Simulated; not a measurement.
**Structures of Sn₂As₃: which is lowest?**

Plane-wave DFT with scalar-relativistic PAW potentials, cutoff 420 eV, Γ-centred meshes chosen by cell and gap, Gaussian smearing with energies taken to zero width. Every cell was relaxed (cell and atoms) in a run of its own, within the symmetry of its start. Functional: PBE.

Relaxed structures (starts from databases or built by putting these elements on another compound's sites):
A. Pn-3m, 10 atoms in the computed cell, a = 6.623 Å; sites (symmetry × multiplicity) Sn .-3m × 4, As -42.m × 6; start: built
B. R-3m, 5 atoms in the computed cell, a = 4.029 Å, c = 25.816 Å; sites (symmetry × multiplicity) Sn 3m × 6, As -3m × 3 + 3m × 6; start: built
C. P-3m1, 5 atoms in the computed cell, a = 3.899 Å, c = 9.681 Å; sites (symmetry × multiplicity) Sn 3m. × 2, As -3m. × 1 + 3m. × 2; start: built
D. P4/mbm, 10 atoms in the computed cell, a = 7.928 Å, c = 3.698 Å; sites (symmetry × multiplicity) Sn m.2m × 4, As 4/m.. × 2 + m.2m × 4; start: built

Q: Rank them by energy. Could pressure change the order?

A:
| structure | group | E − E(lowest) (meV/atom) | V (Å³/atom) | gap on mesh (eV) |
| --- | --- | --- | --- | --- |
| B | R-3m | 0.0 | 24.20 | 0.00 |
| C | P-3m1 | 47 | 25.49 | 0.00 |
| A | Pn-3m | 285 | 29.05 | 0.00 |
| D | P4/mbm | 301 | 23.25 | 0.00 |

B is lowest, 47 meV/atom under C. D is denser by 0.95 Å³/atom, so pressure favours it: ΔE/ΔV, with ΔE in eV and 1 eV/Å³ = 160.2 GPa, gives about 51 GPa for equal enthalpy if both cells were rigid; at such pressures compression changes ΔV much, so this is a scale only. Other structures may lie lower than all of these, and vibrations aren't counted.

Run times: 4 timed runs behind this (PBE cell relaxation; inputs of 5 to 10 atoms) took 2.2 to 15 min of wall time each, on one thread of Arm Neoverse V1 (where recorded). Launch command: `dft run input.yaml --threads 1 --pin off --max-ram 2560MiB --backend cpu --events-out ev --progress --plain --runs-dir out`. Some hosts were shared, and the program was a development build.
